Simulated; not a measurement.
This script for a ranking of structure types by relaxed energy of TiPd on several prototypes with the program's Python interface holds a mistake.

`run_prototypes.py`:
```python
"""Structural preference of TiPd among simple prototypes."""

import warnings

import dft as az
import numpy as np
import spglib


def cuau(first, second, a):
    return (
        az.Lattice.from_parameters(a, a, 1.35 * a, alpha=90, beta=90, gamma=90)
        .space_group(123)
        .atom(first, [0, 0, 0])
        .atom(second, [0.5, 0.5, 0.5])
    )


def zincblende(A, B, a):
    return (
        az.Lattice.fcc(a)
        .space_group(216)
        .atom(A, [0, 0, 0])
        .atom(B, [0.25, 0.25, 0.25])
        .primitive()
    )


def cscl(A, B, a):
    return (
        az.Lattice.cubic(a)
        .space_group(221)
        .atom(A, [0, 0, 0])
        .atom(B, [0.5, 0.5, 0.5])
    )


def run_phase(name, crystal, relax=True):
    calc = crystal.calculation()
    calc = calc.functional("pbesol")
    calc = calc.basis(31 * az.Ry)
    calc = calc.kpoints(spacing=0.16)
    calc = calc.occupations("cold", width=1.0)
    calc = calc.scf(max_iterations=90)
    calc = calc.stress()
    calc = calc.band_table()
    if relax:
        calc = calc.relax(force_tolerance=0.01, max_steps=30, cell=True)
    return calc.run()

def bulk_modulus(name, outcome, step=0.01):
    # B = -V dP/dV from the pressures of two uniformly scaled cells, atoms held at their fractions
    pressure = []
    for factor in (1 - step, 1.0, 1 + step):
        cell = az.Crystal(lattice=az.Lattice.of(outcome.lattice.cell_ang * factor ** (1 / 3)))
        for site in outcome.report["lattice"]["sites"]:
            cell = cell.atom(site["symbol"], site["position_frac"])
        pressure.append(np.trace(run_phase(name, cell, relax=False).report["stress_gpa"]) / 3)
    slope, bend = (pressure[0] - pressure[2]) / (2 * step), abs(pressure[0] + pressure[2] - 2 * pressure[1])
    # a jump of mesh or basis between the cells shows as a kink: no modulus then
    return float(slope) if bend < 12 * step**2 * abs(slope) + 0.15 and abs(pressure[1]) < 1.5 else float("nan")


def volume_per_atom(outcome):
    return abs(np.linalg.det(outcome.lattice.cell_ang)) / len(outcome.lattice.sites)


def space_group(outcome):
    sites = outcome.report["lattice"]["sites"]
    kinds = sorted({site["symbol"] for site in sites})
    cell = (outcome.lattice.cell_ang, [site["position_frac"] for site in sites], [kinds.index(site["symbol"]) for site in sites])
    return spglib.get_spacegroup(cell, symprec=0.01)


def pressure_gpa(outcome):
    return float(np.trace(outcome.report["stress_gpa"]) / 3)

# a is a first guess in angstrom
warnings.simplefilter("ignore", az.DeckWarning)

phases = {}
phases["CuAu"] = cuau("Ti", "Pd", 2.95)
phases["zincblende"] = zincblende("Ti", "Pd", 5.53)
phases["CsCl"] = cscl("Ti", "Pd", 3.18)

done = {}
for name, crystal in phases.items():
    try:
        done[name] = run_phase(name, crystal)
    except az.NonConvergedError as error:
        print(name, "did not converge:", str(error)[:120])

energy = {name: o.report["energy_sigma0_ev"] / len(o.lattice.sites) for name, o in done.items()}
lowest = min(energy.values())
rows = [(name, len(o.lattice.sites), 1000 * (energy[name] - lowest), volume_per_atom(o), space_group(o), pressure_gpa(o), bulk_modulus(name, o)) for name, o in done.items()]
rows.sort(key=lambda row: row[2])
print("| phase | atoms | dE (meV/atom) | V (A^3/atom) | space group | P (GPa) | B (GPa) |")
print("| --- | --- | --- | --- | --- | --- | --- |")
for row in rows:
    print(f"| {row[0]} | {row[1]:d} | {row[2]:.1f} | {row[3]:.3f} | {row[4]} | {row[5]:.2f} | {row[6]:.0f} |")
print("order:", " < ".join(row[0] for row in rows))
```

```console
$ python run_prototypes.py
| phase | atoms | dE (meV/atom) | V (A^3/atom) | space group | P (GPa) | B (GPa) |
| --- | --- | --- | --- | --- | --- | --- |
| CuAu | 2 | 0.0 | 15.143 | P4/mmm (123) | 0.04 | 170 |
| CsCl | 2 | 58.7 | 15.478 | Pm-3m (221) | 0.01 | 165 |
| zincblende | 2 | 1089.3 | 22.311 | F-43m (216) | 0.04 | 86 |
order: CuAu < CsCl < zincblende
```

The script ran to its end, but the result can't be trusted. Why?

The fault: the smearing width is far too large. The correction:

```diff
--- before
+++ after
@@ -41,5 +41,5 @@
     calc = calc.basis(31 * az.Ry)
+    calc = calc.scf(max_iterations=90)
     calc = calc.kpoints(spacing=0.16)
-    calc = calc.occupations("cold", width=1.0)
-    calc = calc.scf(max_iterations=90)
+    calc = calc.occupations("cold", width=0.1)
     calc = calc.stress()
```

With that change:

Running `python run_prototypes.py` prints:
```text
| phase | atoms | dE (meV/atom) | V (A^3/atom) | space group | P (GPa) | B (GPa) |
| --- | --- | --- | --- | --- | --- | --- |
| CuAu | 2 | 0.0 | 14.946 | P4/mmm (123) | 0.03 | 176 |
| CsCl | 2 | 80.7 | 15.378 | Pm-3m (221) | -0.00 | 170 |
| zincblende | 2 | 1051.6 | 21.930 | F-43m (216) | 0.00 | 95 |
order: CuAu < CsCl < zincblende
```

Notes:
- Spin is left out of this run.
- Pressure is positive in compression.
- The cells are built on prototypes, so most aren't the phase found in nature. Rows bear the name of their start, and a relaxation keeps or raises the symmetry. Differences under 10 to 15 meV an atom lie within the error of mesh and functional.
- Timing: 2.2 min on 1 thread of Arm Neoverse V1 (shared host), peak memory 0.55 GiB.
